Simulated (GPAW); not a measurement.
Here is a GPAW 26.7.0 calculation.

The input run.py:

```python
import numpy as np
from ase import Atoms
from ase.dft.bandgap import bandgap
from ase.io import write
from ase.units import GPa
from gpaw import GPAW, PW

atoms = Atoms(['V', 'As'],
              cell=[[3.06811, 0.0, 0.0],
                    [0.0, 3.06811, 0.0],
                    [0.0, 0.0, 3.06811]],
              scaled_positions=[[0.0, 0.0, 0.0],
                                [0.5, 0.5, 0.5]],
              pbc=True)
atoms.set_initial_magnetic_moments([2.0, 0.0])

calc = GPAW(mode=PW(600),
            xc='MGGA_X_R2SCAN+MGGA_C_R2SCAN',
            kpts={'size': (7, 7, 7), 'gamma': True},
            occupations={'name': 'fermi-dirac', 'width': 0.05},
            setups={'V': ':d,3.0'},
            nbands=19,
            convergence={'density': 1e-05, 'energy': 1e-05},
            maxiter=150,
            txt='gpaw.txt')
atoms.calc = calc
energy = atoms.get_potential_energy()
forces = atoms.get_forces()
stress = atoms.get_stress()
calc.write('gs.gpw')
write('result.traj', atoms)
print(f'Energy: {energy:.6f} eV')
print('Forces (eV/A):')
print(forces.round(4))
print('Stress (GPa):', (stress / GPa).round(3))
print('Moments:', calc.get_magnetic_moments().round(3))
print('Fermi level:', round(calc.get_fermi_level(), 4), 'eV')
print(f'Gap: {bandgap(calc)[0]:.4f} eV, direct: {bandgap(calc, direct=True)[0]:.4f} eV')

dense = calc.fixed_density(kpts={'size': (10, 10, 10), 'gamma': True}, update_fermi_level=True,
                           nbands=28, convergence={'bands': 'CBM+6.0', 'eigenstates': 1e-6}, txt='dos.txt')
ef = dense.get_fermi_level()
dos = dense.dos(shift_fermi_level=False)
energies = np.linspace(ef - 14, ef + 6, 401)
spins = [0, 1]
columns = [energies] + [dos.raw_dos(energies, spin=s, width=0.1) for s in spins]
for symbol, l in [('As', 0), ('As', 1), ('As', 2), ('V', 0), ('V', 1), ('V', 2)]:
    for s in spins:
        columns.append(sum(dos.raw_pdos(energies, a=a.index, l=l, spin=s, width=0.1)
                           for a in atoms if a.symbol == symbol))
np.savetxt('dos.dat', np.array(columns).T, fmt='%.4f')
print('Fermi level on the dense mesh:', round(ef, 4), 'eV')
```

Potentials or basis: GPAW PAW data sets (gpaw-data 1.2.1), pw.

The run is started by

```bash
$ OMP_NUM_THREADS=1 python run.py
```

Q: Estimate the net moment.

A: 2.68 μB per cell.

Q: Predict the pressure.

A: 22.9 GPa.

Q: What does it give for the site moments?

A: V +2.54; As -0.22 μB.

States per cell in windows of 1 eV (zero at the Fermi level; states under -8 eV left out):
```csv
from (eV),up,down
-8.0,0.20,0.11
-7.0,0.57,0.27
-6.0,0.51,0.62
-5.0,0.46,0.39
-4.0,0.43,0.28
-3.0,0.98,0.25
-2.0,1.76,0.40
-1.0,0.32,0.36
0.0,0.57,0.39
1.0,1.06,0.71
2.0,0.44,0.56
3.0,0.59,0.88
4.0,0.36,0.83
5.0,0.23,1.11
```

Caveat: the PAW data sets were made with another functional, which shifts forces and pressure a little; the U is typed as a test and isn't derived for this compound. The state reached can hang on the start; a lower one may exist.

Timing: the GPAW run behind this (2 atoms in its input) took 2.4 min of wall time on one thread of Arm Neoverse V1. The host was shared with other jobs.
